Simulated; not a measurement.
All numbers below come from an electronic-structure code, DFT PBE, scalar-relativistic, plane waves, PAW. Cutoff 420 eV, Γ-centred meshes of about 0.25 Å⁻¹ or finer for metals and 0.3 Å⁻¹ for insulators (2π included), Gaussian smearing. No spin polarisation.

This relaxed Zr2BeMo3 cell comes from a structure search over trial cells.

```cif
data_structure
_symmetry_space_group_name_H-M 'Amm2'
_symmetry_Int_Tables_number 38
_cell_length_a 4.4509
_cell_length_b 3.2857
_cell_length_c 13.8599
_cell_angle_alpha 90.000
_cell_angle_beta 90.000
_cell_angle_gamma 90.000
_cell_volume 202.69
loop_
_atom_site_label
_atom_site_type_symbol
_atom_site_symmetry_multiplicity
_atom_site_Wyckoff_symbol
_atom_site_fract_x
_atom_site_fract_y
_atom_site_fract_z
_atom_site_occupancy
Zr1 Zr 2 b 0.50000 0.50000 0.17196 1
Zr2 Zr 2 a 0.00000 0.50000 0.33196 1
Be1 Be 2 b 0.50000 0.00000 0.35589 1
Mo1 Mo 2 a 0.00000 0.00000 0.49738 1
Mo2 Mo 2 b 0.50000 0.50000 0.49134 1
Mo3 Mo 2 a 0.00000 0.00000 0.15098 1
```

Question: Is this structure dynamically stable?

Answer: As far as tested, yes. The phonons at Γ show no imaginary mode. (Phonon run: 8×10×10 k mesh, Gaussian smearing of 0.10 eV.) After random moves of the atoms it relaxes back. Other q points weren't tested. The optical modes at Γ run from 93 to 440 cm⁻¹. Zr on its first site is surrounded by 4 Mo at 2.78 Å, 2 Mo at 2.99 Å, 2 Be at 3.03 Å, 4 Zr at 3.14–3.29 Å and 2 Mo at 3.29 Å; Zr on its second site is surrounded by 4 Be at 2.79 Å, 2 Mo at 2.82 Å, 4 Mo at 3.00–3.14 Å and 4 Zr at 3.14–3.29 Å; Be is surrounded by 2 Mo at 2.49 Å, 4 Zr at 2.79 Å, 2 Mo at 2.97 Å and 2 Zr at 3.03 Å; Mo on its first site is surrounded by 6 Mo at 2.69–2.77 Å, 2 Zr at 2.82 Å, 2 Be at 2.97 Å, 2 Mo at 3.29 Å and 2 Zr at 3.29 Å; 2 more sites not described.

Phonons of metals hang on the k mesh and the smearing.

Wall times, where recorded: PBE cell relaxation (6 atoms), 6.7 min on one thread; PBE phonon run, 11 min on 3 threads. They ran on Arm Neoverse V1. Launch command of the longer: `dft run input.yaml --threads 3 --pin off --max-ram 7680MiB --backend cpu --events-out ev --progress --plain --runs-dir out`. The times give a sense of scale, and aren't a controlled comparison. The hosts were shared with other jobs. The program was a development build.
